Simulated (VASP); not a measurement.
# PbSe in VASP: work function with LDA

Aim: the work function of PbSe with LDA.

All numbers are computed with VASP 6.6.1; they aren't measurements. Logs are shortened: lines on timing, memory, paths and dates and some standing lists are left out, and cuts for length are marked.

## 1. The structure

The cell holds a slab with vacuum, 12 atoms: a = 4.276 Å, b = 4.276 Å, c = 29.118 Å, α = 90.00°, β = 90.00°, γ = 90.00°.

The cell was built by a generator and needn't be a form met in nature.

## 2. Work function, LDA

File INCAR:

```
SYSTEM = PbSe
PREC = Accurate
ENCUT = 520
EDIFF = 1E-6
ISMEAR = 0
SIGMA = 0.03
LREAL = .False.
LASPH = .True.
NELM = 60
ALGO = Normal
ISIF = 2
LWAVE = .False.
LCHARG = .True.
LDIPOL = .True.
IDIPOL = 3
DIPOL = 0.5 0.5 0.500
GGA = CA
LVHAR = .True.
LVACPOTAV = .True.
KPAR = 4
```

File KPOINTS:

```
Automatic mesh
0
Gamma
  6 6 1
  0 0 0
```

File POSCAR:

```
PbSe                                    
1.0
    4.2760019800      0.0000000000      0.0000000000
    0.0000000000      4.2760019800      0.0000000000
    0.0000000000      0.0000000000     29.1179500000
  Pb              Se            
     6     6
Direct
     0.0000000000000000    0.0000000000000000    0.2445033379133082
     0.5000000000000000    0.5000000000000000    0.3412987330603157
     0.0000000000000000    0.0000000000000000    0.4496423689102738
     0.5000000000000000    0.5000000000000000    0.5503576310897262
     1.0000000000000000    0.0000000000000000    0.6587012669396842
     0.5000000000000000    0.5000000000000000    0.7554966620866919
     0.5000000000000000    0.5000000000000000    0.2422629192412046
     0.0000000000000000    0.0000000000000000    0.3424840341305450
     0.5000000000000000    0.5000000000000000    0.4490266208735907
     0.0000000000000000    0.0000000000000000    0.5509733791264096
     0.5000000000000000    0.5000000000000000    0.6575159658694553
     0.0000000000000000    1.0000000000000000    0.7577370807587954
```

Potentials or basis: VASP PAW LDA potentials, release 64 (Pb_d, Se).

Command:

```console
$ cat potpaw_LDA.64/Pb_d/POTCAR potpaw_LDA.64/Se/POTCAR > POTCAR
$ mpirun -np 4 vasp_std > vasp.out
```

OUTCAR:

```text
SYSTEM = PbSe
   PREC = Accurate
   ENCUT = 520
   EDIFF = 1E-6
   ISMEAR = 0
   LREAL = .False.
   LASPH = .True.
   NELM = 60
   ISIF = 2
   GGA = CA

 ion  position               nearest neighbor table
   1  0.000  0.000  0.245-   8 2.85   7 3.02   7 3.02   7 3.02   7 3.02   2 4.13   2 4.13   2 4.13
                             2 4.13
   2  0.500  0.500  0.341-   7 2.88   8 3.02   8 3.02   8 3.02   8 3.02   9 3.14   1 4.13   1 4.13
                             1 4.13   1 4.13
   3  0.000  0.000  0.450-  10 2.95   9 3.02   9 3.02   9 3.02   9 3.02   8 3.12
   4  0.500  0.500  0.550-   9 2.95  10 3.02  10 3.02  10 3.02  10 3.02  11 3.12
   5  0.000  0.000  0.659-  12 2.88  11 3.02  11 3.02  11 3.02  11 3.02  10 3.14   6 4.13   6 4.13
                             6 4.13   6 4.13
   6  0.500  0.500  0.755-  11 2.85  12 3.02  12 3.02  12 3.02  12 3.02   5 4.13   5 4.13   5 4.13
                             5 4.13
   7  0.500  0.500  0.242-   2 2.88   1 3.02   1 3.02   1 3.02   1 3.02
   8  0.000  0.000  0.342-   1 2.85   2 3.02   2 3.02   2 3.02   2 3.02   3 3.12
   9  0.500  0.500  0.449-   4 2.95   3 3.02   3 3.02   3 3.02   3 3.02   2 3.14
  10  0.000  0.000  0.551-   3 2.95   4 3.02   4 3.02   4 3.02   4 3.02   5 3.14
  11  0.500  0.500  0.658-   6 2.85   5 3.02   5 3.02   5 3.02   5 3.02   4 3.12
  12  0.000  0.000  0.758-   5 2.88   6 3.02   6 3.02   6 3.02   6 3.02

  LATTYP: Found a simple tetragonal cell.
 ALAT       =     4.2760019800
 C/A-ratio  =     6.8096203267

  Lattice vectors:

 A1 = (   4.2760019800,   0.0000000000,   0.0000000000)
 A2 = (   0.0000000000,   4.2760019800,   0.0000000000)
 A3 = (   0.0000000000,   0.0000000000,  29.1179500000)

Analysis of symmetry for initial positions (statically):
=====================================================================
 Subroutine PRICEL returns:
 Original cell was already a primitive cell.

 Routine SETGRP: Setting up the symmetry group for a
 simple tetragonal supercell.

 Subroutine GETGRP returns: Found 16 space group operations
 (whereof  8 operations were pure point group operations)
 out of a pool of 16 trial point group operations.

The static configuration has the point symmetry C_4v.
 The point group associated with its full space group is D_4h.

Analysis of symmetry for dynamics (positions and initial velocities):
=====================================================================
 Subroutine PRICEL returns:
 Original cell was already a primitive cell.

 Routine SETGRP: Setting up the symmetry group for a
 simple tetragonal supercell.

 Subroutine GETGRP returns: Found 16 space group operations
 (whereof  8 operations were pure point group operations)
 out of a pool of 16 trial point group operations.

The dynamic configuration has the point symmetry C_4v.
 The point group associated with its full space group is D_4h.

 Subroutine INISYM returns: Found 16 space group operations
 (whereof  8 operations are pure point group operations),
 and found     1 'primitive' translations

----------------------------------------------------------------------------------------

                                     Primitive cell

  volume of cell :     532.3982

  direct lattice vectors                    reciprocal lattice vectors
     4.276001980  0.000000000  0.000000000     0.233863315  0.000000000  0.000000000
     0.000000000  4.276001980  0.000000000     0.000000000  0.233863315  0.000000000
     0.000000000  0.000000000 29.117950000     0.000000000  0.000000000  0.034343077

  length of vectors
     4.276001980  4.276001980 29.117950000     0.233863315  0.233863315  0.034343077

  position of ions in fractional coordinates (direct lattice)
     0.000000000  0.000000000  0.244503338
     0.500000000  0.500000000  0.341298733
     0.000000000  0.000000000  0.449642369
     0.500000000  0.500000000  0.550357631
     0.000000000  0.000000000  0.658701267
     0.500000000  0.500000000  0.755496662
     0.500000000  0.500000000  0.242262919
     0.000000000  0.000000000  0.342484034
     0.500000000  0.500000000  0.449026621
     0.000000000  0.000000000  0.550973379
     0.500000000  0.500000000  0.657515966
[... 30 lines left out ...]
     0.000000000  0.000000000  0.034343077     0.000000000  0.000000000  1.000000000

  Length of vectors
     0.038977219  0.038977219  0.034343077

  Shift w.r.t. Gamma in fractional coordinates (k-lattice)
     0.000000000  0.000000000  0.000000000

 Subroutine IBZKPT returns following result:
 ===========================================

 Found     10 irreducible k-points:

 Following reciprocal coordinates:
            Coordinates               Weight
  0.000000  0.000000  0.000000      1.000000
  0.166667  0.000000  0.000000      4.000000
  0.333333  0.000000  0.000000      4.000000
  0.500000  0.000000  0.000000      2.000000
  0.166667  0.166667  0.000000      4.000000
  0.333333  0.166667  0.000000      8.000000
  0.500000  0.166667  0.000000      4.000000
  0.333333  0.333333  0.000000      4.000000
  0.500000  0.333333  0.000000      4.000000
  0.500000  0.500000  0.000000      1.000000
   k-points           NKPTS =     10   k-points in BZ     NKDIM =     10   number of bands    NBANDS=     72
   number of dos      NEDOS =    301   number of ions     NIONS =     12
   total plane-waves  NPLWV = 229376
   dimension x,y,z NGX =    32 NGY =   32 NGZ =  224
   dimension x,y,z NGXF=    64 NGYF=   64 NGZF=  448
   ions per type =               6   6
   NGX,Y,Z   is equivalent  to a cutoff of  12.44, 12.44, 12.79 a.u.
   NGXF,Y,Z  is equivalent  to a cutoff of  24.88, 24.88, 25.58 a.u.
 SYSTEM =  PbSe
   PREC   = accura    normal or accurate (medium, high low for compatibility)
   ISTART =      0    job   : 0-new  1-cont  2-samecut
   ICHARG =      2    charge: 1-file 2-atom 10-const
   ISPIN  =      1    spin polarized calculation?
   LNONCOLLINEAR =      F non collinear calculations
   LSORBIT =      F    spin-orbit coupling
   LASPH  =      T    aspherical Exc in radial PAW
   ENCUT  =  520.0 eV  38.22 Ry    6.18 a.u.   7.95  7.95 54.14*2*pi/ulx,y,z
   NELM   =     60;   NELMIN=  2; NELMDL= -5     # of ELM steps
   EDIFF  = 0.1E-05   stopping-criterion for ELM
   LREAL  =      F    real-space projection
   EDIFFG = 0.1E-04   stopping-criterion for IOM
   NSW    =      0    number of steps for IOM
   IBRION =     -1    ionic relax: 0-MD 1-quasi-New 2-CG
   NFREE  =      0    steps in history (QN), initial steepest desc. (CG)
   ISIF   =      2    stress and relaxation
   ISYM   =      2    0-nonsym 1-usesym 2-fastsym
   POTIM  = 0.5000    time-step for ionic-motion
   TEBEG  =    0.0;   TEEND  =   0.0 temperature during run
   PSTRESS=    0.0 pullay stress
   NELECT =     120.0000    total number of electrons
   NUPDOWN=      -1.0000    fix difference up-down
   EMIN   =  10.00;   EMAX   =-10.00  energy-range for DOS
   EFERMI =   0.00;   METHOD = LEGACY
   ISMEAR =     0;   SIGMA  =   0.03  broadening in eV -4-tet -1-fermi 0-gaus
   EFERMI_NEDOS =   21; number of points for ismear=-14 and -15
   IALGO  =     38    algorithm
   IMIX   =      4    mixing-type and parameters
     AMIX     =   0.40;   BMIX     =  1.00
     AMIX_MAG =   1.60;   BMIX_MAG =  1.00
  volume/ion in A,a.u.               =      44.37       299.40
  Fermi-wavevector in a.u.,A,eV,Ry     =   0.996299  1.882732 13.505303  0.992612
  Thomas-Fermi vector in A             =   2.128378
   LORBIT       =      0    0 simple, 1 ext, 2 COOP (PROOUT), +10 PAW based schemes
   GGA     = CA    functional components
   LHFCALC =     F    Hartree Fock is set to
   AEXX    =    0.0000 exact exchange contribution
   IVDW    =     0    specifies the selected vdW correction
   LEPSILON=     F    determine dielectric tensor
   LRPA    =     F    only Hartree local field effects (RPA)
 non-spin polarized calculation
 Gauss-broadening in eV      SIGMA  =   0.03
  energy-cutoff  :      520.00
  volume of cell :      532.40
 maximum number of plane-waves:     14416
 NGX is ok and might be reduce to    32
   NGX = 15   NGY = 15   NGZ =109

 dipolmoment           0.000000      0.000000      0.000000 electrons x Angstroem

 number of electron     120.0000030 magnetization

 dipolmoment           0.000000      0.000000     -0.000000 electrons x Angstroem

 Free energy of the ion-electron system (eV)
  ---------------------------------------------------
  ext. energy  EPLUGINS =         0.00000000
  ---------------------------------------------------
  free energy    TOTEN  =       -56.03233234 eV

  energy without entropy =      -56.03233234  energy(sigma->0) =      -56.03233234

 E-fermi :   1.5444     XC(G=0):  -6.6392

 val. band max:        1.3778409071   @ k =   0.5000   0.0000   0.0000
 cond. band min:       2.1181664529   @ k =   0.5000   0.0000   0.0000
 fundamental gap:      0.7403255458
 Fermi energy:         1.5444097431

 k-point     1 :       0.0000    0.0000    0.0000
  band No.  band energies     occupation
      1     -15.3514      2.00000
      2     -15.3269      2.00000
      3     -15.3114      2.00000
      4     -15.2397      2.00000
      5     -15.2217      2.00000
      6     -15.2081      2.00000
[... 739 lines left out ...]
     71       6.5395      0.00000
     72       6.5403      0.00000

------------------------ aborting loop because EDIFF is reached ----------------------------------------

  FORCE on cell =-STRESS in cart. coord.  units (eV):
  Direction    XX          YY          ZZ          XY          YZ          ZX
  --------------------------------------------------------------------------------------
  -------------------------------------------------------------------------------------
  Total       -0.6131824     -0.6131824     -0.2472408      0.0000000      0.0000000      0.0000000
  in kB       -1.8452860     -1.8452860     -0.7440364      0.0000000      0.0000000      0.0000000
  external PRESSURE =      -1.4782028 kB  Pullay stress =       0.0000000 kB

 VOLUME and BASIS-vectors are now :
 -----------------------------------------------------------------------------
  energy-cutoff  :      520.00
  volume of cell :      532.40
      direct lattice vectors                 reciprocal lattice vectors
     4.276001980  0.000000000  0.000000000     0.233863315  0.000000000  0.000000000
     0.000000000  4.276001980  0.000000000     0.000000000  0.233863315  0.000000000
     0.000000000  0.000000000 29.117950000     0.000000000  0.000000000  0.034343077

 POSITION                                       TOTAL-FORCE (eV/Angst)
 -----------------------------------------------------------------------------------
      0.00000      0.00000      7.11944        -0.000000      0.000000      0.005177
      2.13800      2.13800      9.93792        -0.000000     -0.000000      0.004877
      0.00000      0.00000     13.09266        -0.000000      0.000000     -0.002338
      2.13800      2.13800     16.02529        -0.000000      0.000000      0.002338
      0.00000      0.00000     19.18003        -0.000000      0.000000     -0.004877
      2.13800      2.13800     21.99851        -0.000000     -0.000000     -0.005177
      2.13800      2.13800      7.05420        -0.000000      0.000000      0.005544
      0.00000      0.00000      9.97243        -0.000000     -0.000000     -0.005226
      2.13800      2.13800     13.07473         0.000000     -0.000000      0.000361
      0.00000      0.00000     16.04322        -0.000000      0.000000     -0.000361
      2.13800      2.13800     19.14552        -0.000000     -0.000000      0.005226
      0.00000      0.00000     22.06375        -0.000000     -0.000000     -0.005544
 -----------------------------------------------------------------------------------
    total drift:                                0.000000     -0.000000      0.000000

  FREE ENERGIE OF THE ION-ELECTRON SYSTEM (eV)
  ---------------------------------------------------
  free  energy   TOTEN  =       -56.0323323392 eV

  energy  without entropy=      -56.0323323392  energy(sigma->0) =      -56.03233234

 vacuum level on the upper side and lower side of the slab         6.083         6.083
```

Run time: 2.7 min. Hardware: 4 MPI ranks of Intel Xeon Platinum 8488C (Sapphire Rapids), shared host; peak memory 0.55 GiB.

Results:

```
Free energy                            : -56.0323 eV
Largest force                          : 0.006 eV/Å
Band gap on the k mesh                 : 0.74 eV, direct
Ionisation potential of the upper face : 4.71 eV
```

Forces in eV/Å, atoms in the order of the input:
```
Pb   0.000  0.000  0.005
Pb   0.000  0.000  0.005
Pb   0.000  0.000 -0.002
Pb   0.000  0.000  0.002
Pb   0.000  0.000 -0.005
Pb   0.000  0.000 -0.005
Se   0.000  0.000  0.006
Se   0.000  0.000 -0.005
Se   0.000  0.000  0.000
Se   0.000  0.000  0.000
Se   0.000  0.000  0.005
Se   0.000  0.000 -0.006
```

Caveat: spin-orbit coupling is left out, which as a rule narrows the gap of such compounds by several tenths of an eV.
